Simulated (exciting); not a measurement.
# TaTe (Pm-3m) in exciting: reference runs

How does TaTe come out in PBEsol? The cell is run as given.

Program: exciting sodium. These are calculated values, not measurements. Logs are shortened: lines on timing, memory, paths and dates and some standing lists are left out, and cuts for length are marked.

### 1 The structure

It takes space group Pm-3m (No. 221, cubic). Conventional cell: a = 3.617 Å, b = 3.617 Å, c = 3.617 Å, α = 90.00°, β = 90.00°, γ = 90.00°. Ta (site symmetry m-3m) has 8 Te at 3.13 Å as nearest neighbours. Te (site symmetry m-3m) is surrounded by 8 Ta at 3.13 Å.

The cell was built by a generator and needn't be a form met in nature.

### 2 Single point, PBEsol

input.xml

```xml
<input>
  <title>TaTe</title>
  <structure speciespath="./" tshift="false">
    <crystal scale="1">
      <basevect>6.835036572773 0.000000000000 0.000000000000</basevect>
      <basevect>0.000000000000 6.835036572773 0.000000000000</basevect>
      <basevect>0.000000000000 0.000000000000 6.835036572773</basevect>
    </crystal>
    <species speciesfile="Ta.xml" rmt="2.3">
      <atom coord="0.000000000000 0.000000000000 0.000000000000"/>
    </species>
    <species speciesfile="Te.xml" rmt="2.3">
      <atom coord="0.500000000000 0.500000000000 0.500000000000"/>
    </species>
  </structure>
  <groundstate do="fromscratch" ngridk="7 7 7" rgkmax="9" gmaxvr="14" lmaxapw="10" lmaxmat="10" lmaxvr="8" xctype="GGA_PBE_SOL" stype="Fermi Dirac" swidth="0.00183747" nempty="14" ValenceRelativity="iora*" epsengy="1e-05" epspot="1e-05" maxscl="60" tforce="true" outputlevel="normal"/>
  <properties>
    <chargedensityplot>
      <plot3d>
        <box grid="19 19 19">
          <origin coord="0 0 0"/>
          <point coord="1 0 0"/>
          <point coord="0 1 0"/>
          <point coord="0 0 1"/>
        </box>
      </plot3d>
    </chargedensityplot>
    <elfplot>
      <plot3d>
        <box grid="19 19 19">
          <origin coord="0 0 0"/>
          <point coord="1 0 0"/>
          <point coord="0 1 0"/>
          <point coord="0 0 1"/>
        </box>
      </plot3d>
    </elfplot>
    <exccplot>
      <plot3d>
        <box grid="19 19 19">
          <origin coord="0 0 0"/>
          <point coord="1 0 0"/>
          <point coord="0 1 0"/>
          <point coord="0 0 1"/>
        </box>
      </plot3d>
    </exccplot>
  </properties>
</input>
```

Potentials or basis: all-electron LAPW+lo, shipped species files, valence relativity iora*.

Launch:

```bash
$ OMP_NUM_THREADS=1 exciting_smp
```

INFO.OUT:

```text
================================================================================
EXCITING SODIUM started
[... 10 lines left out ...]

 Lattice vectors (cartesian) :
      6.8350365728      0.0000000000      0.0000000000
      0.0000000000      6.8350365728      0.0000000000
      0.0000000000      0.0000000000      6.8350365728

 Reciprocal lattice vectors (cartesian) :
      0.9192614027      0.0000000000      0.0000000000
      0.0000000000      0.9192614027      0.0000000000
      0.0000000000      0.0000000000      0.9192614027

 Unit cell volume                           :     319.3173586378
 Brillouin zone volume                      :       0.7768140589

 Species :    1 (Ta)
     parameters loaded from                 :    Ta.xml
     name                                   :    tantalum
     nuclear charge                         :     -73.00000000
     electronic charge                      :      73.00000000
     atomic mass                            :  329847.84330000
     muffin-tin radius                      :       2.30000000
     # of radial points in muffin-tin       :     450

     atomic positions (lattice) :
       1 :   0.00000000  0.00000000  0.00000000

 Species :    2 (Te)
     parameters loaded from                 :    Te.xml
     name                                   :    tellurium
     nuclear charge                         :     -52.00000000
     electronic charge                      :      52.00000000
     atomic mass                            :  232600.57070000
     muffin-tin radius                      :       2.30000000
     # of radial points in muffin-tin       :     400

     atomic positions (lattice) :
       1 :   0.50000000  0.50000000  0.50000000

 Total number of atoms per unit cell        :       2

 Spin treatment                             :    spin-unpolarised

 Number of Bravais lattice symmetries       :      48
 Number of crystal symmetries               :      48

 k-point grid                               :       7    7    7
 Total number of k-points                   :      20
 k-point set is reduced with crystal symmetries

 R^MT_min * |G+k|_max (rgkmax)              :       9.00000000
 Species with R^MT_min                      :       1 (Ta)
 Maximum |G+k| for APW functions            :       3.91304348
 Maximum |G| for potential and density      :      14.00000000

 G-vector grid sizes                        :      32    32    32
 Total number of G-vectors                  :   14771

 Maximum angular momentum used for
     APW functions                          :      10
     computing H and O matrix elements      :      10
     potential and density                  :       8
     inner part of muffin-tin               :       2

 Total nuclear charge                       :    -125.00000000
 Total electronic charge                    :     125.00000000
 Total core charge                          :      82.00000000
 Total valence charge                       :      43.00000000

 Number of empty states                     :      14
 Total number of valence states             :      36

 Maximum Hamiltonian size                   :     382
 Maximum number of plane-waves              :     341
 Total number of local-orbitals             :      41

 Exchange-correlation type                  :      22
     PBEsol, Phys. Rev. Lett. 100, 136406 (2008)
     Generalised gradient approximation (GGA)

 Smearing scheme                            :    Fermi-Dirac
 Smearing width                             :       0.00183747

 Using multisecant Broyden potential mixing
[... 6 lines left out ...]
* Groundstate module started                                                   *
********************************************************************************
 Output level for this task is set to normal

++++++++++++++++++++++++++++++++++++++++++++++++++++++++++++++++++++++++++++++++
[... 5 lines left out ...]
+ SCF iteration number :    1                                                  +
++++++++++++++++++++++++++++++++++++++++++++++++++++++++++++++++++++++++++++++++
 Total energy                               :    -22400.20403023
 _______________________________________________________________
 Fermi energy                               :         0.39056064
 Kinetic energy                             :     24728.98350739
 Coulomb energy                             :    -46643.34235105
 Exchange energy                            :      -477.71013179
 Correlation energy                         :        -8.13505478

 DOS at Fermi energy (states/Ha/cell)       :        74.56052832

 Electron charges :
     core                                   :        82.00000000
     core leakage                           :         0.00219217
     valence                                :        43.00000000
     interstitial                           :         6.23055922
     charge in muffin-tin spheres :
                  atom     1    Ta          :        69.80826457
                  atom     2    Te          :        48.96117621
     total charge in muffin-tins            :       118.76944078
     total charge                           :       125.00000000

++++++++++++++++++++++++++++++++++++++++++++++++++++++++++++++++++++++++++++++++
+ SCF iteration number :    2                                                  +
++++++++++++++++++++++++++++++++++++++++++++++++++++++++++++++++++++++++++++++++
 Total energy                               :    -22410.61325444
 _______________________________________________________________
 Fermi energy                               :         0.38270607
 Kinetic energy                             :     24722.45876556
 Coulomb energy                             :    -46647.04368080
 Exchange energy                            :      -477.89157104
 Correlation energy                         :        -8.13676816

 DOS at Fermi energy (states/Ha/cell)       :        79.01336514

 Electron charges :
     core                                   :        82.00000000
     core leakage                           :         0.00216920
     valence                                :        43.00000000
     interstitial                           :         6.14215373
     charge in muffin-tin spheres :
                  atom     1    Ta          :        69.92859415
                  atom     2    Te          :        48.92925212
     total charge in muffin-tins            :       118.85784627
     total charge                           :       125.00000000
[... 296 lines left out ...]
++++++++++++++++++++++++++++++++++++++++++++++++++++++++++++++++++++++++++++++++
+ SCF iteration number :   13                                                  +
++++++++++++++++++++++++++++++++++++++++++++++++++++++++++++++++++++++++++++++++
 Total energy                               :    -22415.46853955
 _______________________________________________________________
 Fermi energy                               :         0.37711229
 Kinetic energy                             :     24718.47923205
 Coulomb energy                             :    -46647.84640042
 Exchange energy                            :      -477.96429416
 Correlation energy                         :        -8.13707703

 DOS at Fermi energy (states/Ha/cell)       :        78.09262543

 Electron charges :
     core                                   :        82.00000000
     core leakage                           :         0.00213634
     valence                                :        43.00000000
     interstitial                           :         6.05307436
     charge in muffin-tin spheres :
                  atom     1    Ta          :        69.97341587
                  atom     2    Te          :        48.97350977
     total charge in muffin-tins            :       118.94692564
     total charge                           :       125.00000000

 RMS change in effective potential (target) :  0.267548E-08  ( 0.100000E-04)
 Absolute change in total energy   (target) :  0.246684E-06  ( 0.100000E-04)
 Charge distance                   (target) :  0.170996E-08  ( 0.100000E-04)
 Abs. change in max-nonIBS-force   (target) :   0.00000      ( 0.500000E-04)

++++++++++++++++++++++++++++++++++++++++++++++++++++++++++++++++++++++++++++++++
| Convergency criteria checked for the last 2 iterations                       +
| Convergence targets achieved. Performing final SCF iteration                 +
++++++++++++++++++++++++++++++++++++++++++++++++++++++++++++++++++++++++++++++++
 Total energy                               :    -22415.46853889
 _______________________________________________________________
 Fermi energy                               :         0.37711229
 Kinetic energy                             :     24718.47923230
 Coulomb energy                             :    -46647.84640003
 Exchange energy                            :      -477.96429414
 Correlation energy                         :        -8.13707703

 DOS at Fermi energy (states/Ha/cell)       :        78.09262606

 Electron charges :
     core                                   :        82.00000000
     core leakage                           :         0.00213634
     valence                                :        43.00000000
     interstitial                           :         6.05307435
     charge in muffin-tin spheres :
                  atom     1    Ta          :        69.97341588
                  atom     2    Te          :        48.97350977
     total charge in muffin-tins            :       118.94692565
     total charge                           :       125.00000000

++++++++++++++++++++++++++++++++++++++++++++++++++++++++++++++++++++++++++++++++
+ Self-consistent loop stopped                                                 +
++++++++++++++++++++++++++++++++++++++++++++++++++++++++++++++++++++++++++++++++
 STATE.OUT is written

--------------------------------------------------------------------------------
- Writing atomic positions and forces                                          -
--------------------------------------------------------------------------------

 Atomic positions (lattice) :
 atom     1  Ta  :     0.00000000    0.00000000    0.00000000
 atom     2  Te  :     0.50000000    0.50000000    0.50000000

 Total atomic forces including IBS (cartesian) :
 atom     1  Ta  :     0.00000000    0.00000000    0.00000000
 atom     2  Te  :    -0.00000000    0.00000000    0.00000000

 Atomic force components including IBS (cartesian) :
 atom     1  Ta  :     0.00000000    0.00000000   -0.00000000   HF force
                 :     0.00000000    0.00000000   -0.00000000   core correction
                 :     0.00000000    0.00000000   -0.00000000   IBS correction
 atom     2  Te  :    -0.00000000    0.00000000    0.00000000   HF force
                 :    -0.00000000    0.00000000    0.00000000   core correction
                 :    -0.00000000   -0.00000000    0.00000000   IBS correction

********************************************************************************
* Groundstate module stopped                                                   *
********************************************************************************

--------------------------------------------------------------------------------
- CAUTION! Warnings have been written in file WARNING.OUT !                    -
--------------------------------------------------------------------------------
================================================================================
| EXCITING SODIUM stopped                                                      =
================================================================================
```

It took 64 s on 1 thread of Intel Xeon Platinum 8488C (Sapphire Rapids), shared host; peak memory 0.15 GiB.

What came out:

```yaml
Free_energy: -609955.9959 eV
Band_gap_on_the_k_mesh: none (metal or under the smearing width)
All_electrons_inside_the_program's_atomic_spheres: Ta 69.97; Te 48.97 (radii Ta 2.3, Te 2.3 bohr)
```

Levels at points of the mesh, in eV from the Fermi level:
| k point | band 19 | band 20 | band 21 | band 22 | band 23 | band 24 |
| --- | --- | --- | --- | --- | --- | --- |
| (0.00, 0.00, 0.00) | -2.24 | -1.58 | -1.58 | -1.58 | 0.40 | 1.02 |

Caveat: the log's total energy holds no entropy term; the free energy is that total less TS from the occupations. The run has no spin-orbit coupling, so splittings on Ta, Te are missing.
